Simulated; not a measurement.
Method: DFT PBE, scalar-relativistic, plane waves, PAW. Cutoff 420 eV, Γ-centred meshes of about 0.25 Å⁻¹ or finer for metals and 0.3 Å⁻¹ for insulators (2π included), Gaussian smearing. No spin polarisation.

Relaxed forms of Zn4Te3O:

Cell 1.

Space group Pm (No. 6). a = 4.372 Å, b = 8.273 Å, c = 5.776 Å, α = 90.00°, β = 93.92°, γ = 90.00°
```tsv
atom	site	symmetry	x	y	z
Zn	2c	1	0.0312	0.2969	0.0276
Zn	1a	m	0.5164	0.0000	0.5066
Zn	1b	m	0.3362	0.5000	0.4762
Te	2c	1	0.5073	0.2648	0.7570
Te	1a	m	0.9968	0.0000	0.2449
O	1b	m	0.0802	0.5000	0.2016
```

Cell 2.

Space group P-4m2 (No. 115). a = 4.147 Å, b = 4.147 Å, c = 11.171 Å, α = 90.00°, β = 90.00°, γ = 90.00°
| atom | site | symmetry | x | y | z |
| --- | --- | --- | --- | --- | --- |
| Zn | 2g | 2mm. | 0.0000 | 0.5000 | 0.0638 |
| Zn | 2g | 2mm. | 0.5000 | 0.0000 | 0.3546 |
| Te | 2f | 2mm. | 0.5000 | 0.5000 | 0.2103 |
| Te | 1d | -4m2 | 0.0000 | 0.0000 | 0.5000 |
| O | 1a | -4m2 | 0.0000 | 0.0000 | 0.0000 |

Cell 3.

Space group Pmm2 (No. 25). a = 4.155 Å, b = 8.415 Å, c = 5.554 Å, α = 90.00°, β = 90.00°, γ = 90.00°
```tsv
atom	site	symmetry	x	y	z
Zn	2g	m..	0.0000	0.3044	0.9595
Zn	1c	mm2	0.5000	0.0000	0.4760
Zn	1d	mm2	0.5000	0.5000	0.5835
Te	2h	m..	0.5000	0.2724	0.2518
Te	1a	mm2	0.0000	0.0000	0.7621
O	1b	mm2	0.0000	0.5000	0.7559
```

Cell 4.

Space group P-43m (No. 215). a = 6.624 Å, b = 6.624 Å, c = 6.624 Å, α = 90.00°, β = 90.00°, γ = 90.00°
| atom | site | symmetry | x | y | z |
| --- | --- | --- | --- | --- | --- |
| Zn | 4e | .3m | 0.1735 | 0.8265 | 0.8265 |
| Te | 3d | -42.m | 0.0000 | 0.5000 | 0.0000 |
| O | 1a | -43m | 0.0000 | 0.0000 | 0.0000 |

Question: Order them by Kohn–Sham gap, widest first, and say which is lowest in energy.

Answer: Gaps on the mesh: 1.21 eV for cell 4, 0.76 eV for cell 1, 0.51 eV for cell 2, none for cell 3. Lowest in energy is cell 1; cell 3 lies 42 meV/atom higher, cell 2 lies 68 meV/atom higher and cell 4 lies 124 meV/atom higher. The widest gap doesn't belong to the lowest form. Counting O or Te atoms around Zn (for each partner element, those within 1.25 times its shortest distance or 1.15 times the sum of covalent radii, where it is the nearest in units of that sum or under 1.3; a plus sign parts groups by distance over the sum of covalent radii; a slash parts the counts of unlike sites): cell 1 (Pm, 26.0 Å³/atom) has Zn 3/4; cell 2 (P-4m2, 24.0 Å³/atom) has Zn 2+2/4; cell 3 (Pmm2, 24.3 Å³/atom) has Zn 2+2/4; cell 4 (P-43m, 36.3 Å³/atom) has Zn 4.

Gaps are read on each cell's k mesh and can be smaller between its points; Kohn–Sham gaps at this level usually fall short of measured ones, and a small gap can close altogether. Spin–orbit coupling, which can matter for Te, is left out. The zero gap of Pmm2 may come from the functional, which often closes small gaps. With atoms moved at random, cell 2 (by 15 meV/atom) and cell 3 (by 42 meV/atom) fell into a lower structure and cell 1 came back. Cell 4 had no clear such test and can be a saddle point. Some structure types and database cells were kept out of the candidates from the start, so a known form may be missing.

Wall times, where recorded: PBE cell relaxation (4 runs, 8 atoms), 36 s to 4.6 min each on one thread; PBE phonon run, 18 min on 3 threads. They ran on Intel Xeon 6975P-C (Granite Rapids). Launch command of the longest: `dft run input.yaml --threads 3 --pin off --max-ram 7680MiB --backend cpu --events-out ev --progress --plain --runs-dir out`. This isn't a like-for-like benchmark. The hosts were shared, and the program was a development build.
